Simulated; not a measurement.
Cu Kα1 powder pattern (kinematic, no thermal factors).
| 2θ (°) | relative intensity |
| --- | --- |
| 10.98 | 1 |
| 20.17 | 9 |
| 22.05 | 3 |
| 25.57 | 1 |
| 28.35 | 4 |
| 33.34 | 2 |
| 34.01 | 90 |
| 34.12 | 89 |
| 39.38 | 51 |
| 39.62 | 100 |
| 41.00 | 3 |
| 48.45 | 1 |
| 49.23 | 2 |
| 57.09 | 64 |
| 57.13 | 16 |
| 57.41 | 16 |
| 67.99 | 12 |
| 68.05 | 12 |
| 68.25 | 25 |
| 68.44 | 24 |
| 71.60 | 15 |
| 71.85 | 16 |
| 84.74 | 5 |
| 85.33 | 10 |

The pattern is computed from a structure relaxed with DFT PBE, scalar-relativistic, plane waves, PAW. No spin polarisation. Its elements are Ga, In, N.

**Question.** Give the structure.

**Answer.** In₃Ga₂N₅.
Space group Immm (No. 71). a = 3.208 Å, b = 4.572 Å, c = 16.109 Å, α = 90.00°, β = 90.00°, γ = 90.00°
| atom | site | symmetry | x | y | z |
| --- | --- | --- | --- | --- | --- |
| In | 4j | mm2 | 0.0000 | 0.5000 | 0.8011 |
| In | 2d | mmm | 0.0000 | 0.5000 | 0.0000 |
| Ga | 4j | mm2 | 0.5000 | 0.0000 | 0.9018 |
| N | 4i | mm2 | 0.5000 | 0.5000 | 0.6893 |
| N | 4i | mm2 | 0.5000 | 0.5000 | 0.8994 |
| N | 2a | mmm | 0.0000 | 0.0000 | 0.0000 |

A pattern alone doesn't exclude other cells with like lines; this is the one computed.

The structure comes from a generated guess; another structure or a mixture of phases may lie lower.

Wall times with 10 atoms in the input, where recorded: PBE single point, 2.7 min; PBE cell relaxation, 3.1 min. They ran on 4 threads of Intel Xeon Platinum 8259CL (Skylake/Cascade Lake). Each time covers all that its run computed. The hosts were shared with other jobs. The program was a development build.
